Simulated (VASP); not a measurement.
**CaBeBC: relaxation of cell and atoms with PBE**

Crystal: CaBeBC.

```
CELL_PARAMETERS angstrom
3.30873 0.00000 0.00000
-1.65436 2.86544 0.00000
0.00000 0.00000 5.13044
ATOMIC_POSITIONS crystal
Ca 0.33333 0.66667 0.52855
Be 0.00000 0.00000 0.97873
B 0.66667 0.33333 0.14802
C 0.66667 0.33333 0.86833
```

The cell was built by a generator and needn't be a form met in nature.

```yaml
Program: VASP 6.6.1
Task: relaxation of cell and atoms
Functional: PBE
Potentials_or_basis: VASP PAW PBE potentials, release 64 (Ca_sv, Be, B_s, C_s)
Cutoff: 900 eV
k_mesh: 7 × 7 × 4
Occupations: fermi-dirac, width 0.05 eV
Spin: no spin polarisation
Further_INCAR_settings: ALGO = Fast; EDIFF = 1e-07; IBRION = 2; EDIFFG = -0.01; NSW = 60; ISIF = 3
```

* Relaxed volume: 12.21 Å³/atom
* Relaxed cell: a = 3.313 Å, b = 3.313 Å, c = 5.137 Å, α = 90.00°, β = 90.00°, γ = 120.00°
* Space group after relaxing (to 0.05 Å): P3m1 (No. 156)
* Energy gained by relaxing: 0.1 meV/atom
* Ionic steps: 8
* Pressure after relaxing: 0.0 GPa
* Largest force after relaxing: 0.006 eV/Å
* Band gap on the k mesh: none (metal or under the smearing width)

Forces in eV/Å, atoms in the order of the input:
```
Ca   0.000  0.000 -0.001
Be   0.000  0.000 -0.006
B    0.000  0.000  0.004
C    0.000  0.000  0.003
```

Step by step:
```tsv
step	energy change (eV)	largest force (eV/Å)	pressure (GPa)	volume (Å³)
1	0.0000	0.0988	0.17	48.64
2	0.0005	0.2729	-0.15	48.73
3	-0.0004	0.0555	0.22	48.68
4	-0.0004	0.0193	0.28	48.67
5	-0.0005	0.0822	-0.09	48.82
6	-0.0005	0.0631	0.02	48.78
7	-0.0006	0.0247	-0.01	48.85
8	-0.0006	0.0060	0.00	48.83
```

Final structure:
```
Ca Be B C
1.0
     3.31321    0.00001   -0.00001
    -1.65659    2.86932    0.00001
    -0.00001    0.00001    5.13664
Ca Be B C
1 1 1 1
Direct
  0.33332 0.66668 0.52883
  0.00001 0.00000 0.97845
  0.66667 0.33333 0.14816
  0.66667 0.33333 0.86819
```

Levels at points of the mesh, in eV from the Fermi level:
| k point | band 6 | band 7 | band 8 | band 9 | band 10 | band 11 | band 12 | band 13 |
| --- | --- | --- | --- | --- | --- | --- | --- | --- |
| (0.00, 0.00, 0.00) | -5.42 | -3.89 | -1.45 | -1.45 | 2.40 | 4.43 | 4.43 | 4.69 |
| (0.00, 0.00, 0.50) | -6.80 | -1.69 | -1.36 | -1.36 | 1.52 | 3.31 | 3.31 | 4.96 |

Run time: 16 min on 1 thread of AMD EPYC 9R45 (Zen 5) (shared host), peak memory 0.29 GiB.
